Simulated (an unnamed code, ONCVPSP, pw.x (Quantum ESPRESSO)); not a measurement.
# H (Z = 1): does the ONCV potential hold in the solid?

| Item | Value |
| --- | --- |
| Element | hydrogen (H) |
| Generator | ONCVPSP 4.0.1.1 (patched build) |
| Type | optimised norm-conserving Vanderbilt (ONCV) |
| Functional | LDA (Perdew-Wang 92) |
| Relativity | scalar-relativistic |
| Frozen core | none |
| Valence charge | 1 |
| Reference configuration | 1s1 |
| Partial waves | 1s: rc 1.15 bohr, ncon 4, nbas 7, qcut 6.7 1/bohr, 2 projectors, debl 3.9 Ha; p scattering state at 0.27 Ha: rc 1.10 bohr, ncon 4, nbas 7, qcut 6.4 1/bohr, 2 projectors, debl 3 Ha |
| Local potential | polynomial inside 1.05 bohr (lpopt 3, dvloc0 6 Ha) |
| Core correction | none |

Atomic tests: cutoffs needed: 15 Ha and 22 Ha (the cutoffs (Ha) at which the residual kinetic energy of the hardest occupied pseudo-wave falls to 1 and 0.1 mHa per electron); ghost test: no bound ghost flagged; no localised positive-energy state flagged.

Crystal test: bcc H in pw.x 7.5, no spin, 18³ k-points, Fermi–Dirac smearing 0.01 Ry, cutoffs 55/220 Ry. The reference is all-electron LAPW (unnamed code) with the same functional, mesh and smearing; V0 and B0 come from Birch–Murnaghan fits to the pressures at five volumes. Errors are pseudo minus all-electron; Δ is the rms difference of the E(V) curves that follow from these fits, minima aligned, over ±6 % about the mean V0. Mesh and smearing are coarse, so the numbers serve the comparison and aren't converged zero-temperature values; the lattice is a test structure that the element need not adopt.

All-electron: a0 = 1.799 Å (V0 = 2.91 Å³/atom), B0 = 114.6 GPa.

**Question.** How far does the potential miss the all-electron equation of state?

**Answer.** mean pressure error (GPa): +2.37; a0 (Å): 1.812; a0 error (%): +0.71; B0 error (%): +0.1; Δ (meV/atom): 1.6. This is a poor potential for the solid.

```json
{"V (Å³/atom)": "2.825", "P all-electron (GPa)": "3.54", "P pseudo (GPa)": "6.32"}
{"V (Å³/atom)": "2.900", "P all-electron (GPa)": "0.40", "P pseudo (GPa)": "2.96"}
{"V (Å³/atom)": "2.974", "P all-electron (GPa)": "-2.42", "P pseudo (GPa)": "-0.06"}
{"V (Å³/atom)": "3.048", "P all-electron (GPa)": "-4.95", "P pseudo (GPa)": "-2.78"}
{"V (Å³/atom)": "3.123", "P all-electron (GPa)": "-7.22", "P pseudo (GPa)": "-5.22"}
```

**Question.** At the middle volume, how do free energy and pressure move when the wave cutoff is lowered (ecutrho kept at four times it)?

**Answer.**

```
cutoff (Ry)  shift of F (meV/atom)  shift of P (GPa)
         25                  +58.1             -6.90
         33                  +14.4             -2.86
         44                   +1.6             -0.57
```

The run at the middle volume (195 k-points, 3 iterations) took about 1.2 s on one core of a shared host (Neoverse-V1, 32 threads, 247 GiB, load 9).
